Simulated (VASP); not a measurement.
## GaAs in VASP 6.6.1, single-point calculation

INCAR

```
SIGMA = 0.02
PREC = Accurate
NSW = 0
LCHARG = .FALSE.
ISMEAR = -1
ISIF = 2
NBANDS = 16
LWAVE = .FALSE.
LREAL = .FALSE.
EDIFF = 1E-9
ENCUT = 520
IBRION = -1
LASPH = .TRUE.
NELM = 79
GGA = AM
```

KPOINTS

```
KPOINTS created by Atomic Simulation Environment
0
Gamma
12 12 12
0 0 0
```

POSCAR

```
Ga As
 1.0000000000000000
     0.0407578471000000    2.8313466658999999    2.8313466658999999
     2.8313466658999999    0.0407578471000000    2.8313466658999999
     2.8313466658999999    2.8313466658999999    0.0407578471000000
 Ga  As
   1   1
Cartesian
  0.0055623797537126  0.0055623797537126  0.0055623797537126
  1.4203004149712875  1.4203004149712875  1.4203004149712872
```

The recommended PBE PAW datasets give the neutral cell 18 valence electrons.

Command

```
mpirun -np 1 vasp_std
```

Problem. Predict the outcome of this run.

Solution. It converged. Results: gap between bands v and c on the k mesh 0.57 eV; least direct gap on the k mesh 0.57 eV; pressure 1.9 GPa. Band v is the last that the valence electrons fill when counted band by band, and c is the next.

OSZICAR

```
N       E                     dE             d eps       ncg     rms          rms(c)
DAV:   1     0.825289946879E+02    0.82529E+02   -0.89295E+03  6200   0.156E+03
DAV:   2    -0.220899352500E+01   -0.84738E+02   -0.80747E+02  6936   0.308E+02
DAV:   3    -0.867298666214E+01   -0.64640E+01   -0.64420E+01  7368   0.664E+01
DAV:   4    -0.876931680020E+01   -0.96330E-01   -0.96318E-01  7520   0.889E+00
DAV:   5    -0.877065367994E+01   -0.13369E-02   -0.13369E-02  7568   0.953E-01    0.299E+00
DAV:   6    -0.861515411454E+01    0.15550E+00   -0.21498E-01  9352   0.881E+00    0.178E+00
DAV:   7    -0.858849635576E+01    0.26658E-01   -0.64883E-02  7936   0.206E+00    0.542E-01
DAV:   8    -0.858908295323E+01   -0.58660E-03   -0.11283E-02  6904   0.117E+00    0.119E-01
DAV:   9    -0.858967434773E+01   -0.59139E-03   -0.10147E-03  7624   0.337E-01    0.473E-02
DAV:  10    -0.858978079170E+01   -0.10644E-03   -0.93662E-05  7704   0.932E-02    0.253E-02
DAV:  11    -0.858985455910E+01   -0.73767E-04   -0.11646E-04  6728   0.790E-02    0.319E-03
DAV:  12    -0.858985495086E+01   -0.39175E-06   -0.24167E-06  7872   0.219E-02    0.219E-03
DAV:  13    -0.858985523055E+01   -0.27970E-06   -0.86204E-07  7176   0.657E-03    0.754E-04
DAV:  14    -0.858985524801E+01   -0.17457E-07   -0.24696E-08  7800   0.112E-03    0.390E-04
DAV:  15    -0.858985528277E+01   -0.34759E-07   -0.74719E-09  7064   0.684E-04    0.209E-05
DAV:  16    -0.858985528310E+01   -0.33606E-09   -0.43634E-10  6368   0.192E-04
   1 F= -.85898553E+01 E0= -.85898553E+01  d E =-.664697E-09
```

Standard output (part)

```
POSCAR found type information on POSCAR GaAs
 POSCAR found :  2 types and       2 ions
 LDA part: xc-table for (Slater+PW92), standard interpolation
 POSCAR, INCAR and KPOINTS ok, starting setup
 WAVECAR not read
 entering main loop
```

On sound settings PBE gives a gap of 0.58 eV on its mesh and a pressure of 4.8 GPa for the intended cell.

Time and hardware: the VASP run behind this (2 atoms in its input) took 66 s (wall time) on one MPI rank of Intel Xeon 6975P-C. The host was shared with other jobs, which can slow a run.
